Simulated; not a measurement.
What a change of settings does: AgI

First run: DFT, LDA, all-electron LAPW, scalar-relativistic.

Command: `dft run input.yaml --threads 1 --pin off --max-ram 2048MiB --backend cpu --events-out ev --progress --plain --runs-dir out` It took 17 s on 1 thread of Arm Neoverse V1, with other jobs on the host, peak memory 0.33 GiB.

```yaml
crystal:
  lattice:
    - [0.0, 2.6719145204, 2.6719145204]
    - [2.6719145204, 0.0, 2.6719145204]
    - [2.6719145204, 2.6719145204, 0.0]
  atoms:
    - { symbol: Ag, position: [0.0, 0.0, 0.0] }
    - { symbol: I, position: [0.5, 0.5, 0.5] }
kpoints:
  mp_grid: { grid: [8, 8, 8] }
  band_path:
    path:
      - [0.0, 0.0, 0.0]
      - [0.5, 0.0, 0.5]
      - [0.625, 0.25, 0.625]
      - [0.375, 0.375, 0.75]
      - [0.0, 0.0, 0.0]
      - [0.5, 0.5, 0.5]
      - [0.5, 0.25, 0.75]
      - [0.5, 0.0, 0.5]
    npoints: 6
scf:
  occupations: { method: fermi_dirac, width: 0.03 }
hamiltonian:
  xc: lda
  pseudopotentials: { kind: all_electron, lapw: { basis_error: 0.001 } }
output:
  forces: true
  stress: true
  eigenvalues: true
  populations: true
```

The base volume is that of a database entry, with shape and atoms relaxed on PAW files at held volume, so it needn't be at zero pressure; the structure needn't be the stable phase, at rest or compressed.

This run: volume at 0.65 of the series' base cell.

It converges in 7 SCF iterations at a pressure of 35.9 GPa.

The input is then changed:

```diff
   occupations: { method: fermi_dirac, width: 0.03 }
+  max_iter: 75
 hamiltonian:
   populations: true
+magnetization:
+  spin_polarized: true
+  initial_magnetization: 1
```

Task: Does this change harm the result?

Result: Not here: the run converges in 15 SCF iterations at a pressure of 35.9 GPa, cell moment 0.00 μB, and its energy lies within 1 meV/atom of the first run's.
